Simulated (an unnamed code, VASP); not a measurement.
# AlP in VASP and in the unnamed code

```
Al P
1.0
     3.92686    0.00000    0.00000
    -1.96343    3.40076    0.00000
     0.00000    0.00000   17.50355
Al P
2 2
Direct
  0.33333 0.66667 0.25709
  0.77778 0.22222 0.45715
  0.66667 0.33333 0.25719
  0.11111 0.88889 0.45725
```

Alike in both runs: task single point; functional PBE; dispersion D3(BJ); k mesh 9 × 9 × 1; occupations gaussian, width 0.05 eV; no spin polarisation.

```csv
,VASP,unnamed code
version,VASP 6.6.1,unnamed code
potentials or method,"VASP PAW PBE potentials, release 64 (Al, P)","scalar-relativistic, plane waves, PAW"
plane-wave cutoff (eV),520,420
valence electrons in the cell,16,16
```

|  | VASP | unnamed code | unnamed code less VASP |
| --- | --- | --- | --- |
| gap on the k mesh at the Fermi level (eV) | 1.58 | 1.58 | -0.001 |
| least direct gap on the mesh (eV) | 1.58 | 1.58 | -0.001 |
| rms of the force components (eV/Å) | 0.110 | 0.110 | +0.0003 |

Time and hardware:

|  | VASP | unnamed code |
| --- | --- | --- |
| wall time | not given | 7.1 s |
| run on | 1 core | 1 thread |
| processor | Intel Xeon 6975P-C (Granite Rapids) | Arm Neoverse V2 |
| launch command | `mpirun -np 1 vasp_std > vasp.out` | `dft run input.yaml --threads 1 --pin off --max-ram 3072MiB --backend cpu --events-out ev --progress --plain --runs-dir out` |

Each time is that of a single run on a shared host, so it is rough. A run may also have computed things that aren't shown. The unnamed code was a development build.
